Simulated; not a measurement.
An input:

```yaml
crystal:
  lattice:
    - [-1.6643860557, 1.6643860557, 1.6643860557]
    - [1.6643860557, -1.6643860557, 1.6643860557]
    - [1.6643860557, 1.6643860557, -1.6643860557]
  atoms:
    - { symbol: Nb, position: [0.0, 0.0, 0.0] }
hamiltonian:
  xc: rpbe
  pseudopotentials:
    kind: paw_fr
    paw:
      Nb: "pseudopotentials/Nb.paw"
basis:
  ecutwfc: 420
  fft_grid_basis: typed
kpoints:
  mp_grid: { grid: [13, 13, 13], shift: [0, 0, 0] }
magnetization:
  noncollinear: true
  spin_orbit: true
scf:
  occupations: { method: fermi_dirac, width: 0.1 }
```

and its output:

```
Engine: dft, aarch64-unknown-linux-gnu
Pseudopotentials: kind: paw_fr
Pseudopotential: Nb, paw_fr, valence charge 13, recommended cutoff 420 eV (normal) 
Functional definition: RPBE
  parameter kappa = 0.804
  parameter beta = 0.06672455060314922
  exchange = rpbe_x(kappa = kappa, mu = beta*pi^2/3)
  correlation = pbe_c(beta = beta)
non-collinear run that drives no moment, with spin-orbit: no starting moment large enough to seed its density (crystal.atoms[].spin), no starting occupations that ask for one, no magnetisation constraint and no magnetic field, so the semilocal B_xc is pinned to zero
Crystal: 1 atoms, lattice volume = 18.443 Å³
Basis set: ecut = 420 eV, 369 PW (Γ)
Bands: 22, of which v1, the nominal top of the filled ones, is band 13 counted from 1 (12 counted from 0)
Symmetry: 48 space group operations + 48 with time reversal
Magnetic group: BNS 229.141 (UNI 1643), of the structure as read, at distance tolerance 2.6e-5 Å
k-points: 84 of 2197
Projection manifold: j_resolved (fully-relativistic pseudo-atomic orbitals)
Non-local potential: Nb, projectors of the file, l = 0: 3, l = 1: 4, l = 2: 4, l = 3: 2
PAW form: soft (Blöchl's): semilocal exchange-correlation on the pseudo side does not see the compensation charge
PAW frozen core: Nb, regenerated for the run's functional, and the local potential with it (the file was generated under x = pbe(κ = 0.804, μ = 0.2195149727645171), c = pbe(β = 0.06672455060314922))
PAW one-centre angular grid: Nb, 590 points (default); XC on 64 Gauss nodes
Initial density: superposition of atomic densities (chi_scale 0.1, normalization cell)
Initial wavefunctions: pseudopotential atomic-orbital guess
Functional: x = rpbe, c = pbe(β = 0.06672455060314922)
SCF iter   1: F=—  HF=-4560.638709 eV  |F-HF|=—  |Δ(HF+E_count)|=         —  Δρ=7.61e-2  dr2=1.24e0  dr2_m=0.00e0 (ungated)  ethr=3.10e-3  |M|=0.00e0 ∫|m|=0.00e0 μB  |m|>n=0.0e0 m-floor=0.0e0 τ_xc=0.0e0  β_m=0.30  ⟨swp⟩=7.2  Hψ=5116  notcnv=0  defer=2
SCF iter   2: F=—  HF=-4560.291115 eV  |F-HF|=—  |Δ(HF+E_count)|=   3.48e-1  Δρ=4.14e-2  dr2=3.06e-1  dr2_m=0.00e0 (ungated)  ethr=3.10e-3  |M|=0.00e0 ∫|m|=0.00e0 μB  |m|>n=0.0e0 m-floor=0.0e0 τ_xc=0.0e0  β_m=0.44  ⟨swp⟩=3.0  Hψ=2033  notcnv=0  defer=198
SCF iter   3: F=—  HF=-4560.203828 eV  |F-HF|=—  |Δ(HF+E_count)|=   8.73e-2  Δρ=1.21e-2  dr2=9.72e-3  dr2_m=0.00e0 (ungated)  ethr=2.36e-3  |M|=0.00e0 ∫|m|=0.00e0 μB  |m|>n=0.0e0 m-floor=0.0e0 τ_xc=0.0e0  β_m=0.68  ⟨swp⟩=2.9  Hψ=1620  notcnv=0  defer=198
SCF iter   4: F=—  HF=-4560.204458 eV  |F-HF|=—  |Δ(HF+E_count)|=   6.29e-4  Δρ=1.42e-3  dr2=4.42e-4  dr2_m=0.00e0 (ungated)  ethr=7.48e-5  |M|=0.00e0 ∫|m|=0.00e0 μB  |m|>n=0.0e0 m-floor=0.0e0 τ_xc=0.0e0  β_m=0.73  ⟨swp⟩=2.0  Hψ=1425  notcnv=0  defer=194
SCF iter   5: F=—  HF=-4560.204303 eV  |F-HF|=—  |Δ(HF+E_count)|=   1.55e-4  Δρ=1.24e-4  dr2=1.00e-6  dr2_m=0.00e0 (ungated)  ethr=3.40e-6  |M|=0.00e0 ∫|m|=0.00e0 μB  |m|>n=0.0e0 m-floor=0.0e0 τ_xc=0.0e0  β_m=0.86  ⟨swp⟩=2.1  Hψ=1316  notcnv=0  defer=194
SCF iter   6: F=—  HF=-4560.204303 eV  |F-HF|=—  |Δ(HF+E_count)|=   1.27e-7  Δρ=1.55e-5  dr2=4.79e-8  dr2_m=0.00e0 (ungated)  ethr=7.69e-10  |M|=0.00e0 ∫|m|=0.00e0 μB  |m|>n=0.0e0 m-floor=0.0e0 τ_xc=0.0e0  β_m=0.93  ⟨swp⟩=2.8  Hψ=1939  notcnv=0
SCF iter   7: F=-4560.204303 eV  HF=-4560.204303 eV  |F-HF|=3.23e-10  |Δ(HF+E_count)|=   1.55e-8  Δρ=1.63e-6  dr2=4.52e-10  dr2_m=0.00e0 (ungated)  ethr=3.69e-10  |M|=0.00e0 ∫|m|=0.00e0 μB  |m|>n=0.0e0 m-floor=0.0e0 τ_xc=0.0e0  ⟨swp⟩=1.0  Hψ=2575  notcnv=0
SCF 1 converged in 7 iterations: F = -4560.204303 eV  dr2 = 4.52e-10
SCF converged after 7 iterations
Magnetization: |M| = 0.0000 μB,  M = (+0.0000, +0.0000, +0.0000) μB
Absolute magnetization: 0.0000 μB (∫|m|)
  site 0: m = (+0.0000, +0.0000, +0.0000) μB, |m| = 0.0000 μB  (R = 1.19 Å)
Free energy (F): -4560.204303 eV
Harris-Foulkes:  -4560.204303 eV  (|F-HF|=3.23e-10)
Internal energy: -4560.156693 eV  (E = F + TS)
E sigma→0 (E₀):  -4560.180498 eV
Entropy (-TS):   -0.047609 eV (-47.609 meV/atom)
Fermi energy:    17.400282 eV
--- Per-component energies (eV) ---
  E_band       = -72.944367
  E_kinetic    = 394.232194
  E_local      = -706.346471  (includes V_loc(G=0)·N_el)
  E_nonlocal   = 118.857434
  E_hartree    = 219.970203
  E_xc         = -175.634975
  E_vxc        = -212.752229  (∫ρ·V_xc dr)
  E_paw        = -3080.895823  (= ΣΔE_a)
  E_vpaw       = -106.876319  (= ΣTr[D̂ρ^β])
  E_aug_tail   = 0.000006  (compensation charges beyond the density's cutoff)
  E_ewald      = -1330.253346
  E_core_change = -0.085916  (= ΣΔE_core)
  E_smearing   = -0.047609  (= −TS)
  E_closure    = 0.000000  (closes the sum)
  Σ components = -4560.204303   (vs F -4560.204303, Δ=0.00e0)
```

A run of the calculation behind this took 2.1 s of wall time on 4 threads (processor not recorded). The program was a development build.
